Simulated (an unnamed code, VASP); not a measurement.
## Two plane-wave programs on Fe

The input INCAR:

```
SYSTEM = Fe
ALGO     = Normal         ! electronic algorithm
EDIFF    = 1E-6           ! SCF threshold, eV
ENCUT    = 520            ! plane-wave cutoff, eV
GGA      = RE             ! functional
ISIF     = 2              ! what is computed and relaxed
ISMEAR   = -1             ! smearing method
LASPH    = .TRUE.         ! aspherical terms in the spheres
LCHARG   = .FALSE.        ! write CHGCAR
LREAL    = .FALSE.        ! projectors in reciprocal space
LWAVE    = .FALSE.        ! write WAVECAR
NBANDS   = 10             ! bands
NELM     = 100            ! most SCF steps
PREC     = Accurate       ! precision mode
SIGMA    = 0.1            ! smearing width, eV
```

KPOINTS

```
k-points
0
G
  15 15 15
  0 0 0
```

Contents of POSCAR:

```
Fe
1.0
    2.3705948671      0.0000000000      0.0000000000
    0.0000000000      2.3705948671      0.0000000000
    0.0000000000      0.0000000000      2.3705948671
Fe
1
Direct
    0.0000000000      0.0000000000      0.0000000000
```

Input for the unnamed code:

```yaml
crystal:
  lattice:
    - [2.3705948671, 0.0, 0.0]
    - [0.0, 2.3705948671, 0.0]
    - [0.0, 0.0, 2.3705948671]
  atoms:
    - { symbol: Fe, position: [0.0, 0.0, 0.0] }
hamiltonian:
  xc: revpbe
  pseudopotentials:
    kind: paw
    paw:
      Fe: "pseudopotentials/Fe.paw"
basis:
  ecutwfc: 420
  fft_grid_basis: typed
kpoints:
  mp_grid: { grid: [15, 15, 15], shift: [0, 0, 0] }
magnetization:
  spin_polarized: false
scf:
  occupations: { method: fermi_dirac, width: 0.1 }
  lower_state_search: "off"
output:
  stress: true
```

Alike in both runs: task single point; functional revPBE; k mesh 15 × 15 × 15; occupations fermi-dirac, width 0.1 eV; no spin polarisation.

|  | VASP | unnamed code |
| --- | --- | --- |
| version | VASP 6.6.1 | unnamed code |
| potentials or method | VASP PAW PBE potentials, release 64 (Fe) | plane waves (420 eV) with PAW, scalar-relativistic |
| plane-wave cutoff (eV) | 520 | 420 |
| valence electrons in the cell | 8 | 16 |

|  | VASP | unnamed code | unnamed code less VASP |
| --- | --- | --- | --- |
| pressure (GPa) | -17.3 | -17.0 | +0.36 |

The two sets of potentials don't hold the same shells in valence.

Caveats: so large a pressure means that the cell lies far from this level's equilibrium, or that cutoff or potentials fall short (VASP); the potentials were made for another functional, which shifts forces and pressure (VASP); the run has no spin polarisation. Spin polarisation is off, so any magnetic state and its effect on volume and gap are missing.

Run times:

- unnamed code: 0.64 s of wall time on 2 threads of an Arm Neoverse V2.

Each time is that of a single run on a host shared with other jobs, which can slow it. A time includes anything else that the run computed. The unnamed code was a development build. These times show the scale of the cost.
